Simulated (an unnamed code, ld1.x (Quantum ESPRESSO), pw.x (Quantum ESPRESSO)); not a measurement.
beryllium (Be): does the TM potential hold in the solid?

* Element: Be
* Generator: ld1.x (Quantum ESPRESSO) 7.5
* Type: norm-conserving Troullier–Martins (Kleinman–Bylander form)
* Functional: PBEsol
* Relativity: scalar-relativistic
* Frozen core: [He]
* Valence charge: 2
* Reference configuration: 2s2 2p0
* Partial waves: 2s (bound): rc 2.15 bohr; 3d channel at 0.45 Ry: rc 2.50 bohr; 2p (bound, empty): rc 2.75 bohr
* Local potential: the p channel
* Core correction: Bessel-smoothed model core inside 1.30 bohr

Atomic tests: cutoffs needed: 8 Ry and 21 Ry (the cutoffs (Ry, on a coarse ladder) from which the occupation-weighted sum of valence levels, in a spherical-Bessel basis at the reference potential, stays within 10 and 1 mRy of its value at 400 Ry); ghost test: no extra level below or beside the all-electron valence levels (s, d, p, f tested) (spherical-Bessel basis up to 400 Ry, 20 bohr box); largest excitation error: -52 meV (all-electron minus pseudo) for 2s0 2p1, out of 5 test configurations.

Crystal test: bcc Be in pw.x 7.5, no spin, 18³ k-points, Fermi–Dirac smearing 0.01 Ry, cutoffs 50/200 Ry. The lattice is a test structure that the element need not adopt, and mesh and smearing are coarse.

pw.x input:

```
&control
  calculation='scf', prefix='x', pseudo_dir='./', outdir='./tmp', tstress=.true., disk_io='none'
/
&system
  ibrav=0, nat=1, ntyp=1, ecutwfc=50, ecutrho=200, nbnd=8,
  occupations='smearing', smearing='fd', degauss=0.01
/
&electrons
  conv_thr=1e-09, mixing_beta=0.4, electron_maxstep=70
/
ATOMIC_SPECIES
Be 1.0 Be.UPF
CELL_PARAMETERS angstrom
  -1.24649686 1.24649686 1.24649686
  1.24649686 -1.24649686 1.24649686
  1.24649686 1.24649686 -1.24649686
ATOMIC_POSITIONS crystal
Be 0.0000 0.0000 0.0000
K_POINTS automatic
18 18 18 0 0 0
```

```bash
pw.x < Be.scf.in > Be.scf.out
```

Problem. How does the run end?

Solution. It converges; the pressure is -3.54 GPa against 0.00 GPa from all-electron LAPW. The largest radius (2.75 bohr) exceeds half the bond length (2.04 bohr), so the spheres overlap, which is one possible source of error among others. This is a poor potential for the solid. The log shows:

```
Message from routine setup:
     using ibrav=0 with symmetry is DISCOURAGED, use correct ibrav instead
     lattice parameter (alat)  =       4.0799  a.u.
     unit-cell volume          =      52.2793 (a.u.)^3
     number of electrons       =         2.00
     number of Kohn-Sham states=            8
     kinetic-energy cutoff     =      50.0000  Ry
     charge density cutoff     =     200.0000  Ry
     scf convergence threshold =      1.0E-09
     Exchange-correlation= PBESOL
     number of k points=   195  Fermi-Dirac smearing, width (Ry)=  0.0100
     iteration #  1     ecut=    50.00 Ry     beta= 0.40
     total energy              =      -2.53867563 Ry
     estimated scf accuracy    <       0.00042376 Ry
     iteration #  2     ecut=    50.00 Ry     beta= 0.40
     total energy              =      -2.53868383 Ry
     estimated scf accuracy    <       0.00014609 Ry
     iteration #  3     ecut=    50.00 Ry     beta= 0.40
     total energy              =      -2.53868908 Ry
     estimated scf accuracy    <       0.00000038 Ry
     iteration #  4     ecut=    50.00 Ry     beta= 0.40
     the Fermi energy is     8.9893 ev
!    total energy              =      -2.53868911 Ry
     estimated scf accuracy    <          6.3E-10 Ry
     smearing contrib. (-TS)   =      -0.00060338 Ry
     The total energy is F=E-TS. E is the sum of the following terms:
     one-electron contribution =       2.04490850 Ry
     hartree contribution      =       0.00217076 Ry
     xc contribution           =      -1.49522633 Ry
     ewald contribution        =      -3.08993866 Ry
     convergence has been achieved in   4 iterations
          total   stress  (Ry/bohr**3)                   (kbar)     P=      -35.38
     Message from routine punch:
     Nothing written, as per user request (disk_io='none')
```

One of the runs behind this took 1.9 s on one thread of Intel Xeon Platinum 8488C. The machine was shared, so the time is rough.
